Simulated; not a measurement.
Structure relaxation of BeGe₃

Theory: DFT PBE, scalar-relativistic, plane waves, PAW. Cutoff 420 eV, Γ-centred k mesh, Gaussian smearing, no spin polarisation in the final step.

The start puts BeGe₃ on the BiF3 (D0_3) structure type (Fm-3m, No. 225), with Be in place of Bi, Ge in place of F, at a guessed volume.

```
CELL_PARAMETERS angstrom
0.00000 3.26276 3.26276
3.26276 0.00000 3.26276
3.26276 3.26276 0.00000
ATOMIC_POSITIONS crystal
Be 0.00000 0.00000 0.00000
Ge 0.50000 0.50000 0.50000
Ge 0.25000 0.25000 0.25000
Ge 0.75000 0.75000 0.75000
```

Cell and atoms relax at zero pressure; the relaxation can't lower the symmetry of the start.

Energies over the elements count from the elements' standard structures at the same level, with no empirical corrections.

(1) What does it relax into?

(2) What are its volume, energy, density and gap?

## Answers

(1) It keeps Fm-3m (No. 225). The result has the BiF3 (D0_3) structure. Conventional cell: a = 6.465 Å. Around Be lie 8 Ge at 2.80 Å and 6 Ge at 3.23 Å; around Ge on Wyckoff site b (1 atom of the primitive cell) lie 8 Ge at 2.80 Å and 6 Be at 3.23 Å; Ge on Wyckoff site c (2 atoms of the primitive cell) is coordinated by 4 Be at 2.80 Å, 4 Ge at 2.80 Å and 6 Ge at 3.23 Å.

```xyz
4
Lattice="0.0000 3.2324 3.2324 3.2324 0.0000 3.2324 3.2324 3.2324 0.0000" Properties=species:S:1:pos:R:3 pbc="T T T"
Be    0.0000    0.0000    0.0000
Ge    3.2324    3.2324    3.2324
Ge    1.6162    1.6162    1.6162
Ge    4.8486    4.8486    4.8486
```

(2) The volume per atom is 16.89 Å³ and the density is 5.58 g/cm³. The energy over the elements is 0.55 eV/atom and the gap on the 12×12×12 mesh is 0 eV (a metal).

The final run used a 12×12×12 mesh on its 4-atom cell and 0.10 eV smearing. The k mesh leaves about 4 meV/atom of noise in metals. Symmetry constrained the relaxation, so the result can be a saddle point.

Cost: 2 runs of about 0.71 core-minutes in all, on Intel Xeon Platinum 8259CL (Skylake/Cascade Lake) (shared hosts).